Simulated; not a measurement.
Computed with DFT PBE, scalar-relativistic, plane waves, PAW. Settings: cutoff 420 eV, Γ-centred meshes spaced at most about 0.3 Å⁻¹, and about 0.25 Å⁻¹ or finer for metals (2π included), Gaussian smearing. No spin polarisation in the final relaxations.

All energies are static (0 K, no zero-point motion).

Two relaxed structures of Mg₂NiS₃:

A.

Space group C2/c (No. 15). a = 15.135 Å, b = 3.735 Å, c = 7.354 Å, α = 90.00°, β = 104.08°, γ = 90.00°
```tsv
atom	site	symmetry	x	y	z
Mg	8f	1	0.3374	0.0076	0.6690
Ni	4a	-1	0.0000	0.0000	0.5000
S	8f	1	0.1573	0.0017	0.5784
S	4e	2	0.0000	0.3555	0.7500
```

B.

Space group I4/mmm (No. 139). a = 3.618 Å, b = 3.618 Å, c = 14.958 Å, α = 90.00°, β = 90.00°, γ = 90.00°
| atom | site | symmetry | x | y | z |
| --- | --- | --- | --- | --- | --- |
| Mg | 4e | 4mm | 0.5000 | 0.5000 | 0.1647 |
| Ni | 2a | 4/mmm | 0.0000 | 0.0000 | 0.0000 |
| S | 4e | 4mm | 0.5000 | 0.5000 | 0.3424 |
| S | 2b | 4/mmm | 0.5000 | 0.5000 | 0.0000 |

Task: Which would you expect to be lower, and how large is the difference?

Result: A is lower, by 23 meV/atom. A has Mg and Ni ordered on rock salt sites, space group C2/c (No. 15), 16.8 Å³/atom and a gap of 0.10 eV on its mesh; B has Mg and Ni ordered on rock salt sites, space group I4/mmm (No. 139), 16.3 Å³/atom and no gap. Counting S atoms around Mg and Ni (those within 1.25 times the shortest such distance or 1.15 times the sum of covalent radii), A has Mg 6, Ni 4 and B has Mg 6, Ni 6. In A, Mg is surrounded by 6 S at 2.45–2.65 Å; Ni has 4 S at 2.27–2.31 Å; around S on a site of symmetry 1 lie 1 Ni at 2.31 Å and 5 Mg at 2.60–2.65 Å; 1 more site not described. In B, around Mg lie 6 S at 2.46–2.66 Å; around Ni lie 2 S at 2.36 Å and 4 S at 2.56 Å; S on a site of symmetry 4mm has 1 Ni at 2.36 Å and 5 Mg at 2.56–2.66 Å; 1 more site not described. Both come from invented guesses.

Kohn–Sham gaps at this level usually fall short of measured ones. No Hubbard U is applied to the 3d shell of Ni. Trial moments died out on the coarse mesh in I4/mmm; another magnetic start might hold. Cells relaxed within their symmetry can be saddle points. The C2/c cell of Mg2NiS3 came from shaking the I4/mmm one.

Wall times, where recorded: PBE single point (6 atoms), 11 s; PBE cell relaxation (2 runs, 6 to 12 atoms), 99 s to 4.9 min each. They ran on one thread of Intel Xeon 6975P-C (Granite Rapids). Launch command: `dft run input.yaml --threads 1 --pin off --max-ram 2560MiB --backend cpu --events-out ev --progress --plain --runs-dir out`. This isn't a like-for-like benchmark. The hosts were shared, and the program was a development build.
